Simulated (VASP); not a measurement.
# BeSe (I-4m2) in VASP: notebook

One crystal, BeSe, is run at these levels: r2SCAN; tasks: single point.

All numbers are computed with VASP 6.6.1; they aren't measurements. Logs are shortened: lines on timing, memory, paths and dates and some standing lists are left out, and cuts for length are marked.

### 1 The cell of the first run

It takes space group I-4m2 (No. 119, tetragonal). The conventional cell has a = 3.650 Å, b = 3.650 Å, c = 5.215 Å, α = 90.00°, β = 90.00°, γ = 90.00°. Around Be (site symmetry -4m2) lie 4 Se at 2.24 Å. Se (site symmetry -4m2) is surrounded by 4 Be at 2.24 Å.

The cell was built by a generator and needn't be a form met in nature.

### 2 Single point, r2SCAN (uniaxial_x strain +1.0%)

POSCAR reads:

```
BeSe
1.0
    0.0000000000      2.5810353763      2.5810353763
    2.6076200407      0.0000000000      2.5810353763
    2.6076200407      2.5810353763      0.0000000000
Be Se
1 1
Direct
    0.0000000000      0.0000000000      0.0000000000
    0.2500000000      0.2500000000      0.2500000000
```

INCAR.step1 reads:

```
PREC = Accurate ; ENCUT = 520
ISMEAR = 0 ; SIGMA = 0.01
LREAL = False ; LASPH = True
NELM = 100 ; NBANDS = 11
GGA = PE ; ALGO = Normal
EDIFF = 1E-4 ; LWAVE = True
LCHARG = False
```

INCAR.step2 reads:

```
PREC = Accurate ; ENCUT = 520
EDIFF = 1E-6 ; ISMEAR = 0
SIGMA = 0.01 ; LREAL = False
LASPH = True ; NELM = 100
ALGO = Normal ; ISIF = 2
LWAVE = False ; LCHARG = True
METAGGA = R2SCAN ; LMIXTAU = True
LELF = True ; LVHAR = True
NBANDS = 11 ; ISTART = 1
```

KPOINTS reads:

```
Automatic mesh
0
Gamma
  8 8 8
```

Potentials or basis: VASP PAW PBE potentials, release 64 (Be, Se).

Started as:

```sh
> cat potpaw_PBE.64/Be/POTCAR potpaw_PBE.64/Se/POTCAR > POTCAR
> cp INCAR.step1 INCAR
> mpirun -np 1 vasp_std > vasp.out
> cp INCAR.step2 INCAR
> mpirun -np 1 vasp_std > vasp.out
```

OUTCAR:

```text
PREC = Accurate
   ENCUT = 520
   EDIFF = 1E-6
   ISMEAR = 0
   LREAL = False
   LASPH = True
   NELM = 100
   ISIF = 2
   METAGGA = R2SCAN
   ISTART = 1

 ion  position               nearest neighbor table
   1  0.000  0.000  0.000-   2 2.24   2 2.24   2 2.24   2 2.24
   2  0.250  0.250  0.250-   1 2.24   1 2.24   1 2.24   1 2.24

  LATTYP: Found a body centered tetragonal cell.
 ALAT       =     3.6501352341
 C/A-ratio  =     1.4287799621

  Lattice vectors:

 A1 = (   2.6076200407,   0.0000000000,   2.5810353763)
 A2 = (   2.6076200407,   0.0000000000,  -2.5810353763)
 A3 = (  -2.6076200407,   2.5810353763,   0.0000000000)

Analysis of symmetry for initial positions (statically):
=====================================================================
 Subroutine PRICEL returns:
 Original cell was already a primitive cell.

 Routine SETGRP: Setting up the symmetry group for a
 body centered tetragonal supercell.

 Subroutine GETGRP returns: Found  8 space group operations
 (whereof  8 operations were pure point group operations)
 out of a pool of 16 trial point group operations.

The static configuration has the point symmetry D_2d.

Analysis of symmetry for dynamics (positions and initial velocities):
=====================================================================
 Subroutine PRICEL returns:
 Original cell was already a primitive cell.

 Routine SETGRP: Setting up the symmetry group for a
 body centered tetragonal supercell.

 Subroutine GETGRP returns: Found  8 space group operations
 (whereof  8 operations were pure point group operations)
 out of a pool of 16 trial point group operations.

The dynamic configuration has the point symmetry D_2d.

 Subroutine INISYM returns: Found  8 space group operations
 (whereof  8 operations are pure point group operations),
 and found     1 'primitive' translations

----------------------------------------------------------------------------------------

                                     Primitive cell

  volume of cell :      34.7426

  direct lattice vectors                    reciprocal lattice vectors
     0.000000000  2.581035376  2.581035376    -0.191745727  0.193720708  0.193720708
     2.607620041  0.000000000  2.581035376     0.191745727 -0.193720708  0.193720708
     2.607620041  2.581035376  0.000000000     0.191745727  0.193720708 -0.193720708

  length of vectors
     3.650135234  3.668981588  3.668981588     0.334397741  0.334397741  0.334397741

  position of ions in fractional coordinates (direct lattice)
     0.000000000  0.000000000  0.000000000
     0.250000000  0.250000000  0.250000000

  ion indices of the primitive-cell ions
   primitive index   ion index
                 1           1
                 2           2

----------------------------------------------------------------------------------------

 KPOINTS: Automatic mesh

Automatic generation of k-mesh.
 Grid dimensions read from file:
 generate k-points for:    8    8    8

 Generating k-lattice:

  Cartesian coordinates                     Fractional coordinates (reciprocal lattice)
    -0.023968216  0.024215088  0.024215088     0.125000000  0.000000000  0.000000000
     0.023968216 -0.024215088  0.024215088     0.000000000  0.125000000  0.000000000
     0.023968216  0.024215088 -0.024215088     0.000000000  0.000000000  0.125000000

  Length of vectors
     0.041799718  0.041799718  0.041799718

  Shift w.r.t. Gamma in fractional coordinates (k-lattice)
     0.000000000  0.000000000  0.000000000

 Subroutine IBZKPT returns following result:
 ===========================================

 Found     59 irreducible k-points:

 Following reciprocal coordinates:
            Coordinates               Weight
  0.000000  0.000000  0.000000      1.000000
  0.125000  0.000000  0.000000      8.000000
  0.250000  0.000000  0.000000      8.000000
  0.375000  0.000000  0.000000      8.000000
  0.500000  0.000000  0.000000      4.000000
  0.125000  0.125000  0.000000      4.000000
[... 16 lines left out ...]
  0.250000  0.125000  0.125000      4.000000
  0.375000  0.125000  0.125000      8.000000
 [... further k-points ...]
   k-points           NKPTS =     59   k-points in BZ     NKDIM =     59   number of bands    NBANDS=     11
   number of dos      NEDOS =    301   number of ions     NIONS =      2
   total plane-waves  NPLWV =  21952
   dimension x,y,z NGX =    28 NGY =   28 NGZ =   28
   dimension x,y,z NGXF=    56 NGYF=   56 NGZF=   56
   ions per type =               1   1
   NGX,Y,Z   is equivalent  to a cutoff of  12.75, 12.69, 12.69 a.u.
   NGXF,Y,Z  is equivalent  to a cutoff of  25.51, 25.37, 25.37 a.u.
 SYSTEM =  unknown system
   PREC   = accura    normal or accurate (medium, high low for compatibility)
   ISTART =      1    job   : 0-new  1-cont  2-samecut
   ICHARG =      0    charge: 1-file 2-atom 10-const
   ISPIN  =      1    spin polarized calculation?
   LNONCOLLINEAR =      F non collinear calculations
   LSORBIT =      F    spin-orbit coupling
   LASPH  =      T    aspherical Exc in radial PAW
   ENCUT  =  520.0 eV  38.22 Ry    6.18 a.u.   6.79  6.82  6.82*2*pi/ulx,y,z
   NELM   =    100;   NELMIN=  2; NELMDL=  0     # of ELM steps
   EDIFF  = 0.1E-05   stopping-criterion for ELM
   LREAL  =      F    real-space projection
   EDIFFG = 0.1E-04   stopping-criterion for IOM
   NSW    =      0    number of steps for IOM
   IBRION =     -1    ionic relax: 0-MD 1-quasi-New 2-CG
   NFREE  =      0    steps in history (QN), initial steepest desc. (CG)
   ISIF   =      2    stress and relaxation
   ISYM   =      2    0-nonsym 1-usesym 2-fastsym
   POTIM  = 0.5000    time-step for ionic-motion
   TEBEG  =    0.0;   TEEND  =   0.0 temperature during run
   PSTRESS=    0.0 pullay stress
   NELECT =       8.0000    total number of electrons
   NUPDOWN=      -1.0000    fix difference up-down
   EMIN   =  10.00;   EMAX   =-10.00  energy-range for DOS
   EFERMI =   0.00;   METHOD = LEGACY
   ISMEAR =     0;   SIGMA  =   0.01  broadening in eV -4-tet -1-fermi 0-gaus
   EFERMI_NEDOS =   21; number of points for ismear=-14 and -15
   IALGO  =     38    algorithm
   IMIX   =      4    mixing-type and parameters
     AMIX     =   0.40;   BMIX     =  1.00
     AMIX_MAG =   1.60;   BMIX_MAG =  1.00
  volume/ion in A,a.u.               =      17.37       117.23
  Fermi-wavevector in a.u.,A,eV,Ry     =   1.003423  1.896195 13.699133  1.006858
  Thomas-Fermi vector in A             =   2.135974
   LORBIT       =      0    0 simple, 1 ext, 2 COOP (PROOUT), +10 PAW based schemes
   METAGGA = R2SCAN    functional components
   LHFCALC =     F    Hartree Fock is set to
   AEXX    =    0.0000 exact exchange contribution
   IVDW    =     0    specifies the selected vdW correction
   LEPSILON=     F    determine dielectric tensor
   LRPA    =     F    only Hartree local field effects (RPA)
 non-spin polarized calculation
 Gauss-broadening in eV      SIGMA  =   0.01
  energy-cutoff  :      520.00
  volume of cell :       34.74
 maximum number of plane-waves:       948
   NGX = 13   NGY = 13   NGZ = 13

 number of electron       7.9999999 magnetization

 Free energy of the ion-electron system (eV)
  ---------------------------------------------------
  ext. energy  EPLUGINS =         0.00000000
  ---------------------------------------------------
  free energy    TOTEN  =       -20.52768264 eV

  energy without entropy =      -20.52768264  energy(sigma->0) =      -20.52768264

 E-fermi :   3.0740     XC(G=0):  -9.7664

 val. band max:        2.9373141480   @ k =   0.0000   0.0000   0.0000
 cond. band min:       6.0387843624   @ k =   0.5000   0.5000   0.0000
 fundamental gap:      3.1014702144
 Fermi energy:         3.0739512739

 k-point     1 :       0.0000    0.0000    0.0000
  band No.  band energies     occupation
      1     -11.2765      2.00000
      2       2.8795      2.00000
      3       2.9373      2.00000
      4       2.9373      2.00000
      5       7.8784      0.00000
      6       8.5086      0.00000
      7       8.5086      0.00000
      8       8.5257      0.00000
      9      15.7792      0.00000
     10      15.8842      0.00000
     11      16.1247      0.00000

 k-point     2 :       0.1250    0.0000    0.0000
  band No.  band energies     occupation
      1     -11.1199      2.00000
      2       1.6351      2.00000
      3       2.6897      2.00000
      4       2.7387      2.00000
      5       8.0854      0.00000
      6       8.8618      0.00000
      7       8.8692      0.00000
      8       9.6150      0.00000
      9      15.0302      0.00000
     10      15.2066      0.00000
     11      16.0035      0.00000

 k-point     3 :       0.2500    0.0000    0.0000
  band No.  band energies     occupation
      1     -10.6949      2.00000
      2      -0.4705      2.00000
      3       2.2705      2.00000
      4       2.3411      2.00000
      5       7.9678      0.00000
      6       9.4053      0.00000
      7       9.4307      0.00000
      8      11.8683      0.00000
      9      14.7822      0.00000
     10      14.8512      0.00000
     11      15.8378      0.00000
[... 267 lines left out ...]
 k-point    23 :       0.2500    0.1250    0.1250
  band No.  band energies     occupation
      1     -10.8699      2.00000
      2       0.5911      2.00000
      3       1.7248      2.00000
      4       2.7097      2.00000
      5       8.5485      0.00000
      6       9.0310      0.00000
      7       9.3274      0.00000
      8      10.7349      0.00000
      9      13.9726      0.00000
     10      15.2018      0.00000
     11      16.9637      0.00000

 k-point    24 :       0.3750    0.1250    0.1250
  band No.  band energies     occupation
      1     -10.4014      2.00000
      2      -1.0788      2.00000
      3       1.0888      2.00000
      4       2.3108      2.00000
      5       8.6402      0.00000
      6       9.6234      0.00000
      7       9.7851      0.00000
      8      11.8431      0.00000
      9      13.9501      0.00000
     10      16.2195      0.00000
     11      17.4683      0.00000

 [... further k-points ...]

------------------------ aborting loop because EDIFF is reached ----------------------------------------

  FORCE on cell =-STRESS in cart. coord.  units (eV):
  Direction    XX          YY          ZZ          XY          YZ          ZX
  --------------------------------------------------------------------------------------
  -------------------------------------------------------------------------------------
  Total       -0.2419703     -0.0585104     -0.0585104      0.0000000      0.0000000      0.0000000
  in kB      -11.1586171     -2.6982452     -2.6982452      0.0000000      0.0000000      0.0000000
  external PRESSURE =      -5.5183692 kB  Pullay stress =       0.0000000 kB

 VOLUME and BASIS-vectors are now :
 -----------------------------------------------------------------------------
  energy-cutoff  :      520.00
  volume of cell :       34.74
      direct lattice vectors                 reciprocal lattice vectors
     0.000000000  2.581035376  2.581035376    -0.191745727  0.193720708  0.193720708
     2.607620041  0.000000000  2.581035376     0.191745727 -0.193720708  0.193720708
     2.607620041  2.581035376  0.000000000     0.191745727  0.193720708 -0.193720708

 POSITION                                       TOTAL-FORCE (eV/Angst)
 -----------------------------------------------------------------------------------
      0.00000      0.00000      0.00000        -0.000000     -0.000000      0.000000
      1.30381      1.29052      1.29052         0.000000      0.000000     -0.000000
 -----------------------------------------------------------------------------------
    total drift:                                0.000000      0.000000      0.000000

  FREE ENERGIE OF THE ION-ELECTRON SYSTEM (eV)
  ---------------------------------------------------
  free  energy   TOTEN  =       -20.5276826445 eV

  energy  without entropy=      -20.5276826445  energy(sigma->0) =      -20.52768264
```

Run time: 77 s. Hardware: 1 thread of AMD EPYC 7R43 (Zen 3), shared host; peak memory 0.14 GiB.

Results:

```
Free energy            : -20.5277 eV
Pressure               : -0.6 GPa
Band gap on the k mesh : 3.10 eV, indirect (least direct gap 4.94 eV)
```

Levels at points of the mesh, in eV from the valence-band top:
| k point | band 2 | band 3 | band 4 | band 5 | band 6 | band 7 |
| --- | --- | --- | --- | --- | --- | --- |
| (0.00, 0.00, 0.00) | -0.06 | 0.00 | 0.00 | 4.94 | 5.57 | 5.57 |
| (0.50, 0.00, 0.00) | -5.75 | -1.13 | -1.04 | 4.85 | 6.49 | 6.57 |
| (0.50, 0.50, 0.00) | -5.12 | -2.70 | -2.68 | 3.10 | 4.63 | 12.55 |
| (0.00, 0.50, 0.50) | -5.19 | -2.61 | -2.61 | 3.17 | 4.73 | 12.56 |

Caveat: the PAW data sets were made with another functional, which shifts forces and pressure a little. A k mesh can miss the band edges.

### 3 Single point, r2SCAN (epitaxial_xy strain +2.3%)

POSCAR reads:

```
BeSe
1.0
    0.0000000000      2.6403991900      2.5335443254
    2.6403991900      0.0000000000      2.5335443254
    2.6403991900      2.6403991900      0.0000000000
Be Se
1 1
Direct
    0.0000000000      0.0000000000      0.0000000000
    0.2500000000      0.2500000000      0.2500000000
```

INCAR.step1 reads:

```
SYSTEM = BeSe
PREC = Accurate
ENCUT = 520
ISMEAR = 0
SIGMA = 0.01
LREAL = .False.
LASPH = .True.
NELM = 100
NBANDS = 11
GGA = PE
ALGO = Normal
EDIFF = 1E-4
LWAVE = .True.
LCHARG = .False.
```

INCAR.step2 reads:

```
SYSTEM = BeSe
PREC = Accurate
ENCUT = 520
EDIFF = 1E-6
ISMEAR = 0
SIGMA = 0.01
LREAL = .False.
LASPH = .True.
NELM = 100
ALGO = Normal
ISIF = 2
LWAVE = .False.
LCHARG = .False.
METAGGA = R2SCAN
LMIXTAU = .True.
NBANDS = 11
ISTART = 1
```

KPOINTS reads:

```
regular mesh
0
Gamma
  8 8 8
  0 0 0
```

Potentials or basis: VASP PAW PBE potentials, release 64 (Be, Se).

Started as:

```sh
> cat potpaw_PBE.64/Be/POTCAR potpaw_PBE.64/Se/POTCAR > POTCAR
> cp INCAR.step1 INCAR
> mpirun -np 1 vasp_std > vasp.out
> cp INCAR.step2 INCAR
> mpirun -np 1 vasp_std > vasp.out
```

It took 78 s on 1 thread of AMD EPYC 7R43 (Zen 3), shared host; peak memory 0.14 GiB.

The run converged. Its results:

| Quantity | Value |
| --- | --- |
| Free energy | -20.5145 eV |
| Pressure | -1.8 GPa |
| Band gap on the k mesh | 2.86 eV, indirect (least direct gap 4.68 eV) |

Stress tensor (GPa, compression positive):
```
-2.85  0.00  0.00
 0.00 -2.85  0.00
 0.00  0.00  0.22
```

Levels at points of the mesh, in eV from the valence-band top:
| k point | band 1 | band 2 | band 3 | band 4 | band 5 | band 6 | band 7 | band 8 | band 9 |
| --- | --- | --- | --- | --- | --- | --- | --- | --- | --- |
| (0.00, 0.00, 0.00) | -14.22 | -0.21 | -0.21 | 0.00 | 4.68 | 5.43 | 5.49 | 5.49 | 12.44 |
| (0.50, 0.00, 0.00) | -12.90 | -5.76 | -1.36 | -1.00 | 4.61 | 6.25 | 6.64 | 10.57 | 13.94 |
| (0.50, 0.50, 0.00) | -12.34 | -5.00 | -2.93 | -2.93 | 2.86 | 4.28 | 12.33 | 12.33 | 15.38 |
| (0.50, 0.00, 0.50) | -12.50 | -5.26 | -2.65 | -2.58 | 3.14 | 4.69 | 12.17 | 12.25 | 14.92 |

Caveat: the PAW data sets were made with another functional, which shifts forces and pressure a little. A k mesh can miss the band edges.
